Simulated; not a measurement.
# Energy, volume and coordination in TmH2

These are results of DFT PBE, scalar-relativistic, plane waves, PAW, and for the lanthanide a 4f-in-core norm-conserving potential, in the program, not measurements. Settings: cutoff 690 eV, Γ-centred meshes spaced at most about 0.3 Å⁻¹, and about 0.25 Å⁻¹ or finer for metals (2π included), Gaussian smearing. No spin polarisation.

These are static total energies at zero pressure. Rows are sorted by volume; energies count from the lowest form computed. Coordination counts H atoms around Tm (those within 1.25 times the shortest such distance or 1.15 times the sum of covalent radii, 1.27 where that leaves under three; a plus sign parts nearer from farther groups).

| row | form | source | atoms | coordination | V (Å³/atom) | gap on mesh (eV) | ΔE (meV/atom) |
| --- | --- | --- | --- | --- | --- | --- | --- |
| 1 | AlB2 type, P6/mmm | invented | 3 | Tm 12 | 10.0 | 0 | 605 |
| 2 | P6_3/mmc | invented | 6 | Tm 3+6 | 10.4 | 0 | ? |
| 3 | Cu2Sb type, P4/nmm | invented | 6 | Tm 5+4 | 10.5 | 0 | 200 |
| 4 | fluorite type, Fm-3m | COD | 3 | Tm 8 | 10.9 | 0 | 0 |
| 5 | P6_3/mmc | invented | 6 | Tm 8 | 11.1 | 0 | 210 |
| 6 | P-3m1 | invented | 3 | Tm 6 | 12.2 | 0 | 422 |

The cell of row 2:

```
CELL_PARAMETERS angstrom
3.61170 0.00000 0.00000
-1.80585 3.12782 0.00000
0.00000 0.00000 5.50844
ATOMIC_POSITIONS crystal
Tm 0.33333 0.66667 0.25000
Tm 0.66667 0.33333 0.75000
H 0.33333 0.66667 0.75000
H 0.66667 0.33333 0.25000
H 0.00000 0.00000 0.00000
H 0.00000 0.00000 0.50000
```

Task: Estimate the missing energy, and say where the row ranks.

Result: 0.31 eV/atom, which puts it above row 5 and below row 6. Counting H atoms around Tm, row 2 has Tm 3+6 and the lowest form (row 4) has Tm 8.

The lowest form is a structure that the Crystallography Open Database (COD) lists.

With hydrogen, zero-point motion can shift such differences by 10 meV/atom or more. Cells relaxed within their symmetry can be saddle points. Some types were kept out of the candidates beforehand, so the set may lack a known form.

The lanthanide is trivalent by construction, without f bands, f moments or other valences.
